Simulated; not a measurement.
Method: DFT PBE, scalar-relativistic, plane waves, PAW. All cells share a 420 eV cutoff and Γ-centred k meshes spaced about 0.3 Å⁻¹ or finer (0.25 for metals, 2π included). No spin polarisation in the final relaxations.

Temperature and zero-point effects are left out. All come from trial cells, and lower structures may exist.

Task: Order these relaxed structures of SiC5 by energy, lowest first, with the energy over the lowest of them.
1. Space group P3m1 (No. 156), trigonal, a = 2.731 Å, c = 6.779 Å. Around Si lie 3 C at 1.76 Å and 1 C at 1.91 Å; around C on its first site lie 1 C at 1.53 Å and 3 C at 1.66 Å; C on its second site is surrounded by 1 C at 1.53 Å and 3 C at 1.66 Å; C on its third site is surrounded by 3 C at 1.66 Å and 1 Si at 1.91 Å; 2 more sites not described.
2. Space group P6_3/mcm (No. 193), hexagonal, a = 4.650 Å, c = 7.529 Å. Si has 3 C at 1.77 Å; around C on a site of symmetry m2m lie 2 C at 1.45 Å and 1 Si at 1.77 Å; C on a site of symmetry -6 is surrounded by 3 C at 1.45 Å.
3. Space group I-4m2 (No. 119), tetragonal, a = 2.702 Å, c = 11.848 Å. Si is surrounded by 4 C at 1.82 Å; C on a site of symmetry 2mm is surrounded by 2 C at 1.60 Å and 2 Si at 1.82 Å; C on a second site of symmetry 2mm is surrounded by 4 C at 1.60–1.61 Å; C on a site of symmetry -4m2 is surrounded by 4 C at 1.61 Å.

Result: 2 (0 meV/atom), 3 (83 meV/atom), 1 (119 meV/atom). Forms: 2 P6_3/mcm; 3 Si and C ordered on diamond sites, I-4m2; 1 Si and C ordered on diamond sites, P3m1. Counting C atoms around Si (those within 1.25 times the shortest such distance or 1.15 times the sum of covalent radii, 1.27 where that leaves under three): cell 2 has Si 3; cell 3 has Si 4; cell 1 has Si 4. Cell 2 holds C–C nets (shortest 1.45 Å); cell 3 holds C–C nets (shortest 1.60 Å); cell 1 holds C–C nets (shortest 1.53 Å). Even the lowest lies +0.39 eV/atom against the elements.

No dispersion correction is applied, so the spacing and binding between layers, chains or molecules are poorly described (P6_3/mcm), and this can change margins and order among such cells. With atoms moved at random, P6_3/mcm came back. Without a clear test, and held by symmetry: I-4m2 and P3m1.

Some types were kept out of the candidates beforehand, so the set may lack a known form.

Cost: 6 of the runs behind this (PBE cell relaxation; inputs of 6 to 12 atoms) needed 14 s to 3.2 min of wall time each (median 35 s), on one thread of Arm Neoverse V2. Launch command: `dft run input.yaml --threads 1 --pin off --max-ram 2560MiB --backend cpu --events-out ev --progress --plain --runs-dir out`. The hosts were shared with other jobs. The program was a development build.
